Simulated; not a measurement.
All numbers below come from DFT PBE, scalar-relativistic, plane waves, PAW. All cells share a 420 eV cutoff and Γ-centred k meshes spaced about 0.3 Å⁻¹ or finer (0.25 for metals, 2π included). Collinear spin in cells that started with moments and kept them past the coarse steps, no spin elsewhere.

These are static total energies at zero pressure. All come from trial cells, and lower structures may exist.

Problem. These unrelaxed guesses for AlRuN are each relaxed within their symmetry. Order them by the energy at which they end, lowest first.
A.

```
Al Ru N
1.0
     2.91091    0.00000    0.00000
    -1.45546    2.52092    0.00000
     0.00000    0.00000    9.51941
Al Ru N
2 2 2
Cartesian
  0.0000 1.6806 2.3475
  1.4555 0.8403 7.1072
  0.0000 0.0000 0.0004
  0.0000 0.0000 4.7601
  1.4555 0.8403 0.9329
  0.0000 1.6806 5.6926
```

B.

```
Al Ru N
1.0
     3.47894    0.00000    0.00000
    -1.73947    3.01285    0.00000
     0.00000    0.00000    4.08702
Al Ru N
1 1 1
Direct
  0.33333 0.66667 0.33730
  0.66667 0.33333 0.80307
  0.66667 0.33333 0.17678
```

C.

```
Al Ru N
1.0
     1.92010   -2.14125    0.00000
     1.92010    2.14125    0.00000
    -1.88964    0.00000    5.44345
Al Ru N
1 1 1
Direct
  0.00000 0.00000 0.00000
  0.50000 0.50000 0.50000
  0.50000 0.50000 0.00000
```

Solution. A (ends in P6_3mc, 0 meV/atom), B (ends in P3m1, 59 meV/atom), C (ends in P4/mmm, 74 meV/atom).

For metals, differences of a few meV/atom aren't resolved. Another magnetic order may lie lower. With atoms moved at random, P3m1 (by 22 meV/atom) fell into a lower structure; P6_3mc and P4/mmm came back. Some types were kept out of the candidates beforehand, so the set may lack a known form.

Cost: 6 of the runs behind this (PBE cell relaxation; inputs of 3 to 6 atoms) needed 9.7 to 78 s of wall time each (median 36 s), on one thread of Intel Xeon 6975P-C (Granite Rapids). Launch command: `dft run input.yaml --threads 1 --pin off --max-ram 2560MiB --backend cpu --events-out ev --progress --plain --runs-dir out`. The hosts were shared, and the program was a development build.
